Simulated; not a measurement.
The elements of this relaxed trial crystal are hidden behind letters.

```
lattice vectors (Å)
   4.2701    0.0000    0.0000
   0.0000    4.2701    0.0000
   0.0000    0.0000   18.0273
fractional positions
X 0.0000 0.0000 0.6646
X 0.5000 0.5000 0.8292
X 0.5000 0.5000 0.1708
X 0.0000 0.0000 0.3354
X 0.5000 0.5000 0.5000
Z 0.0000 0.0000 0.0000
Q 0.5000 0.0000 0.7469
Q 0.0000 0.5000 0.9109
Q 0.5000 0.0000 0.0891
Q 0.0000 0.5000 0.2531
Q 0.5000 0.0000 0.4177
Q 0.0000 0.5000 0.5823
```

These are results of DFT PBE, scalar-relativistic, plane waves, PAW, not measurements. Plane waves to 420 eV, a 6×6×2 mesh through Γ for the 12-atom cell and 0.02 eV Gaussian smearing; no spin polarisation.

| Item | Value |
| --- | --- |
| Space group | P-4m2 (No. 115) |
| Conventional cell | a = 4.270 Å, c = 18.027 Å |
| Volume per atom | 27.39 Å³ |
| Density | 3.58 g/cm³ |
| Formation energy | −1.150 eV/atom |
| Gap on the 6×6×2 mesh of the 12-atom cell | 2.00 eV |

Energies are uncorrected and count from the elements' standard states at the same level.

Q: X is an s-block element of period 3, Z is a d-block element of period 5 and Q is a p-block element of period 4. Which elements are they?

A: X = Mg, Z = Cd, Q = Se, so the formula is Mg5CdSe6. Density times volume gives a mean mass of 3.58 × 27.39/1.6605 = 59.1 u per atom, and this set has 59.0 u. Mg on a site of symmetry 2mm has 4 Se at 2.60 Å; Cd is surrounded by 4 Se at 2.67 Å; around Se on its first site lie 4 Mg at 2.60 Å; 4 more sites not described. Other sets within the hints have nearly the same mass, so mass alone doesn't settle it; this one was computed.

Kohn–Sham gaps at this level usually fall short of measured ones. A later test with randomly moved atoms came back to the same energy, though modes that don't fit the test's cell weren't probed.

Wall-clock times with 12 atoms in the input, where recorded: PBE single point, 18 s; PBE cell relaxation (2 runs), 1.9 to 6 min each. They ran on one thread of Intel Xeon at 2.5 GHz (Skylake/Cascade Lake). Launch command: `dft run input.yaml --threads 1 --pin off --max-ram 2560MiB --backend cpu --events-out ev --progress --plain --runs-dir out`. The times give a sense of scale, and aren't a controlled comparison. The hosts were shared with other jobs. The program was a development build.
